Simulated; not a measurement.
## Energy, volume and coordination in Tm3F

Computed with DFT PBE, scalar-relativistic, plane waves, PAW, and for the lanthanide a 4f-in-core norm-conserving potential. Settings: cutoff 690 eV, Γ-centred meshes spaced at most about 0.3 Å⁻¹, and about 0.25 Å⁻¹ or finer for metals (2π included), Gaussian smearing. No spin polarisation.

Temperature and zero-point effects are left out. Rows are sorted by volume; energies count from the lowest form computed. Coordination counts Tm atoms around F (those within 1.25 times the shortest such distance or 1.15 times the sum of covalent radii; a plus sign parts nearer from farther groups; the shortest distance is added where it is long for a bond). The table shows 5 of 8 forms computed.

```tsv
row	form	source	atoms	coordination	V (Å³/atom)	gap on mesh (eV)	ΔE (meV/atom)
1	P4/mmm	invented	4	F 8 from 3.0 Å	23.7	0	351
2	Amm2	invented	4	F 4	24.9	0	43
3	P4/mmm	invented	4	F 8+4 from 3.2 Å	25.4	0	?
4	I4/mmm	invented	4	F 4+8 from 3.0 Å	26.2	0	885
5	Amm2	invented	4	F 3	26.3	0	0
```

The cell of row 3:

```xyz
4
Lattice="5.4802 0.0000 0.0000 0.0000 5.4802 0.0000 0.0000 0.0000 3.3847" Properties=species:S:1:pos:R:3 pbc="T T T"
Tm    2.7401    2.7401    0.0000
Tm    2.7401    0.0000    1.6924
Tm    0.0000    2.7401    1.6924
F     0.0000    0.0000    0.0000
```

**Question.** Estimate the missing energy, and say where the row ranks.

**Answer.** 0.72 eV/atom, which puts it above row 1 and below row 4. Counting Tm atoms around F, row 3 has F 8+4 from 3.2 Å and the lowest form (row 5) has F 3. Shaken at random and relaxed again, this cell falls into a cell with space group Amm2 (No. 38), 0.68 eV/atom lower, so it is a saddle point or a shallow minimum.

An observed structure of this formula, if there is one, may be missing.

Cells without such a test can be saddle points. Some candidate types were left out of the draw beforehand, so a known form may be missing.

The lanthanide is trivalent by construction, without f bands, f moments or other valences.
